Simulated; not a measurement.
The calculation used DFT PBE, scalar-relativistic, plane waves, PAW. All cells share a 420 eV cutoff and Γ-centred k meshes spaced at most about 0.3 Å⁻¹ (about 0.25 or finer for metals, 2π included). Collinear spin in cells that started with moments and kept them past the coarse steps, no spin elsewhere.

All energies are static (0 K, no zero-point motion).

Two relaxed structures of Mg5NiS6:

A. (site moments Ni 1.3 μB)

```cif
data_structure
_symmetry_space_group_name_H-M 'P-31m'
_symmetry_Int_Tables_number 162
_cell_length_a 6.2862
_cell_length_b 6.2862
_cell_length_c 6.0841
_cell_angle_alpha 90.000
_cell_angle_beta 90.000
_cell_angle_gamma 120.000
_cell_volume 208.21
loop_
_atom_site_label
_atom_site_type_symbol
_atom_site_symmetry_multiplicity
_atom_site_Wyckoff_symbol
_atom_site_fract_x
_atom_site_fract_y
_atom_site_fract_z
_atom_site_occupancy
Mg1 Mg 2 c 0.33333 0.66667 0.00000 1
Mg2 Mg 1 a 0.00000 0.00000 0.00000 1
Mg3 Mg 2 d 0.33333 0.66667 0.50000 1
Ni1 Ni 1 b 0.00000 0.00000 0.50000 1
S1 S 6 k 0.32638 0.00000 0.25665 1
```

B. (no spin)

```cif
data_structure
_symmetry_space_group_name_H-M 'P4/mmm'
_symmetry_Int_Tables_number 123
_cell_length_a 3.6573
_cell_length_b 3.6573
_cell_length_c 15.3486
_cell_angle_alpha 90.000
_cell_angle_beta 90.000
_cell_angle_gamma 90.000
_cell_volume 205.30
loop_
_atom_site_label
_atom_site_type_symbol
_atom_site_symmetry_multiplicity
_atom_site_Wyckoff_symbol
_atom_site_fract_x
_atom_site_fract_y
_atom_site_fract_z
_atom_site_occupancy
Mg1 Mg 2 g 0.00000 0.00000 0.65932 1
Mg2 Mg 2 h 0.50000 0.50000 0.82766 1
Mg3 Mg 1 a 0.00000 0.00000 0.00000 1
Ni1 Ni 1 d 0.50000 0.50000 0.50000 1
S1 S 2 g 0.00000 0.00000 0.82893 1
S2 S 1 c 0.50000 0.50000 0.00000 1
S3 S 2 h 0.50000 0.50000 0.34664 1
S4 S 1 b 0.00000 0.00000 0.50000 1
```

Question: Which would you expect to be lower, and how large is the difference?

Answer: B is lower, by 22 meV/atom. A has Mg and Ni ordered on nickel arsenide sites, space group P-31m (No. 162), 17.4 Å³/atom and a gap of 0.60 eV on its mesh; B has Mg and Ni ordered on rock salt sites, space group P4/mmm (No. 123), 17.1 Å³/atom and no gap. Counting S atoms around Mg and Ni (those within 1.25 times the shortest such distance or 1.15 times the sum of covalent radii; a plus sign parts nearer from farther groups), A has Mg 6, Ni 6 and B has Mg 6, Ni 2+4. Their magnetic states differ too. In A, Mg on a site of symmetry 32 is surrounded by 6 S at 2.63 Å and 2 Mg at 3.04 Å; around Ni lie 6 S at 2.53 Å and 2 Mg at 3.04 Å; S has 1 Ni at 2.53 Å and 5 Mg at 2.58–2.63 Å; 2 more sites not described. In B, around Mg on a site of symmetry 4mm lie 6 S at 2.45–2.60 Å; around Ni lie 2 S at 2.35 Å and 4 S at 2.59 Å; around S on a site of symmetry 4mm lie 6 Mg at 2.59–2.63 Å; 5 more sites not described. Both come from invented guesses.

Kohn–Sham gaps at this level usually fall short of measured ones. No Hubbard U is applied to the 3d shell of Ni. Another magnetic order may lie lower. Trial moments died out on the coarse mesh in P4/mmm; another magnetic start might hold.

The rock salt arrangement wins by 22 meV/atom, in line with the magnesium-rich composition: MgS itself adopts rock salt, whereas the nickel arsenide type suits more covalent or metallic sulfides such as NiS. In A, octahedra share faces along c and bring cations within 3.04 Å of each other, a costly contact when most of them are poorly screened Mg ions. This repulsion probably outweighs any preference of Ni for that structure, though the two cells also differ in cation order and spin state.

The electronic contrast follows from octahedral Ni(II), d⁸. In A, exchange splitting of the half-filled e_g shell can open the gap, and covalency with sulfur reduces the moment below the ionic spin-only value. Without spin polarisation, B keeps partly filled e_g-derived bands, so its missing gap doesn't establish that the compound is a metal. A lower-energy magnetic solution for B would strengthen its lead over the present A. Neither result shows stability against separation into MgS and nickel sulfides.

Wall time of the runs with 12 atoms in the input, where recorded: PBE single point, 19 s; PBE cell relaxation (2 runs), 2.7 to 3.6 min each. They ran on one thread of Arm Neoverse V2. Launch command: `dft run input.yaml --threads 1 --pin off --max-ram 2560MiB --backend cpu --events-out ev --progress --plain --runs-dir out`. The times give a sense of scale, and aren't a controlled comparison. The hosts were shared with other jobs. The program was a development build.
